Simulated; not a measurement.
Two states of KNiO2

```yaml
crystal:
  lattice:
    - [3.92049, -0.01693, 0.02736]
    - [-0.01693, 3.83395, 0.02643]
    - [0.05677, 0.05484, 7.66010]
  atoms:
    - { symbol: O, position: [0.73618, 0.25486, 0.00161] }
    - { symbol: O, position: [0.24914, 0.72153, 0.99265] }
    - { symbol: K, position: [0.21684, 0.26249, 0.65117] }
    - { symbol: K, position: [0.74804, 0.74524, 0.34316] }
    - { symbol: Ni, position: [0.24535, 0.22676, 0.07374] }
    - { symbol: Ni, position: [0.77776, 0.78170, 0.92756] }
    - { symbol: O, position: [0.22459, 0.24945, 0.33182] }
    - { symbol: O, position: [0.75203, 0.74035, 0.69330] }
```

Level: PBE, with U_eff = 2.17 eV on Ni d (all-electron-ortho-atomic projectors); 420 eV; 5×5×3 (shifted by 0, 0.5, 0 steps) mesh; fermi-dirac occupations (width 0.1 eV); the program, fixed geometry.

State A: Ni5 up, Ni6 down, O7 up, O8 down (collinear spin). State B: Ni5 up, Ni6 up, O7 up, O8 up (collinear spin).

Task: Which state is lower, and how do they differ?

Result: State A is lower by 4.4 meV an atom at zero smearing; in free energy at this smearing B lies +3.9 meV an atom from A. So small a gap isn't resolved on this mesh where a state is a metal.

```tsv
state	free energy (meV/atom)	largest moment in a small sphere (μB)	net moment (μB/cell)	gap on mesh (eV)	pressure (GPa)	largest force (eV/Å)
A	0.0	1.48	0.26	metal	0.8	1.83
B	3.9	1.51	5.03	metal	1.0	1.83
```

Origin: a cell with some sites substituted, so it need not be a known compound. Caveats: another magnetic order, which this cell may not hold, can open a gap; the k mesh is coarse if the cell is a metal; atoms or cell far from equilibrium.

Run times: of two timed runs behind this (inputs of 8 atoms), the shorter took 36 s of wall time and the longer 38 s, on one thread (processor not recorded). The program was a development build.
